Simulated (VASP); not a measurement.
Write the native input for VASP 6.6.1 that does the following.

```yaml
Task: relaxation of cell and atoms
Functional: PBE
Potentials_or_basis: VASP PAW PBE potentials, release 64 (Ti_sv, C)
Cutoff: 520 eV
k_mesh: 4 × 3 × 6
Occupations: gaussian, width 0.15 eV
Spin: no spin polarisation
Further_INCAR_settings: PREC = Normal; ALGO = Fast; EDIFF = 0.0001; IBRION = 2; EDIFFG = -0.08; NSW = 24; ISIF = 3
```

The structure of Ti2C lies in POSCAR:

```
Ti2C
1.0
    4.8500000000      0.0000000000      0.0000000000
    0.0000000000      5.3000000000      0.0000000000
    0.0000000000      0.0000000000      3.0600000000
Ti C
4 2
Direct
    0.2500000000      0.8400000000      0.5000000000
    0.7500000000      0.1600000000      0.5000000000
    0.7500000000      0.6600000000      0.0000000000
    0.2500000000      0.3400000000      0.0000000000
    0.0000000000      0.0000000000      0.0000000000
    0.5000000000      0.5000000000      0.5000000000
```

The cell was built by a generator and needn't be a form met in nature.

These files were run (other wordings do the same):

INCAR

```
ALGO     = Fast           # electronic algorithm
EDIFF    = 1E-4           # SCF threshold, eV
EDIFFG   = -0.08          # ionic threshold
ENCUT    = 520            # plane-wave cutoff, eV
GGA      = PE             # functional
IBRION   = 2              # ionic algorithm
ISIF     = 3              # what is computed and relaxed
ISMEAR   = 0              # smearing method
KPAR     = 2            
LASPH    = True           # aspherical terms in the spheres
LCHARG   = False          # write CHGCAR
LREAL    = False          # projectors in reciprocal space
LWAVE    = False          # write WAVECAR
NELM     = 60             # most SCF steps
NSW      = 24             # ionic steps
PREC     = Normal         # precision mode
SIGMA    = 0.15           # smearing width, eV
```

KPOINTS

```
k-points
0
Gamma
  4 3 6
```

Potentials or basis: VASP PAW PBE potentials, release 64 (Ti_sv, C).

The run is started by

```sh
$ cat potpaw_PBE.64/Ti_sv/POTCAR potpaw_PBE.64/C/POTCAR > POTCAR
$ mpirun -np 2 vasp_std > vasp.out
```

Results of the run:

| Quantity | Value |
| --- | --- |
| Relaxed volume | 13.23 Å³/atom |
| Relaxed cell | a = 5.023 Å, b = 5.035 Å, c = 3.140 Å, α = 90.00°, β = 90.00°, γ = 90.00° |
| Space group after relaxing (to 0.05 Å) | P4_2/mnm (No. 136) |
| Energy gained by relaxing | 51.9 meV/atom |
| Ionic steps | 21 |
| Pressure after relaxing | -0.1 GPa |
| Largest force after relaxing | 0.024 eV/Å |
| Band gap on the k mesh | none (metal or under the smearing width) |

Caveat: the k mesh is coarse (spacing up to 0.40 Å⁻¹), so the values aren't converged; the relaxation stopped at a loose force limit of 0.08 eV/Å, so its end isn't a converged minimum.

It took 3.8 min on 2 MPI ranks on AMD EPYC 9R45 96-Core Processor (Zen 5), with other jobs on the host, peak memory 0.15 GiB a rank.
